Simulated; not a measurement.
Trial structure of AgB4, not yet relaxed:

Only a and b repeat, and vacuum parts the sheet from its images along c.

```xyz
5
Lattice="3.0619 0.0000 0.0000 -1.5309 2.6517 0.0000 0.0000 0.0000 18.0000" Properties=species:S:1:pos:R:3 pbc="T T F"
Ag    0.0000    0.0000    9.0000
B     0.0000    1.7678    7.4197
B     1.5309    0.8839    7.4197
B     0.0000    1.7678   10.5803
B     1.5309    0.8839   10.5803
```

Method: DFT PBE, scalar-relativistic, plane waves, PAW. Plane waves to 420 eV, a k mesh through Γ of 6×6×1 on the computed 5-atom cell and Gaussian smearing (0.10 eV); no spin polarisation.

Energies over the elements count from the elements' standard structures at the same level, with no fitted energy shifts.

**Question.** How far from equilibrium is it?

**Answer.** The largest force is 1.29 eV/Å, and the energy is +0.92 eV/atom against the elements. The shortest distance is 1.77 Å.

**Question.** Is it a good guess?

**Answer.** A fair one: relaxing gains about 0.16 eV/atom (the start's value is from the coarse mesh, so the gain is rough) in 11 ionic steps and ends at +0.76 eV/atom on the finer mesh. The symmetry stays p6/mmm (No. 80). The area per atom shrinks by 5.5 %, from 1.6 to 1.5 Å². The shortest distance goes from 1.77 Å (B–B) to 1.72 Å (B–B). In-plane cell: a = 2.976 Å, b = 2.976 Å, γ = 120.0°, thickness 3.98 Å between the outermost nuclei. Ag at height 1.99 Å has 12 B at 2.63 Å and 6 Ag at 2.98 Å; B at height 0.00 Å has 3 B at 1.72 Å.

The last run used a 12×12×1 mesh for its 5-atom cell and Gaussian smearing of 0.10 eV. The cell is a metal run without spin; a magnetic state may lie lower. The relaxation can't lower the symmetry of the start, and the grade says only how near the guess is to its own end. Symmetry constrained the relaxation, so the result can be a saddle point.

Wall time of the runs with 5 atoms in the input, where recorded: PBE single point, 3.1 s; PBE cell relaxation (2 runs), 23 to 47 s each. They ran on one thread of Arm Neoverse V2. Launch command: `dft run input.yaml --threads 1 --pin off --max-ram 2048MiB --backend cpu --events-out ev --progress --plain --runs-dir out`. This isn't a like-for-like benchmark. The hosts were shared, so the times are rough. The program was a development build.
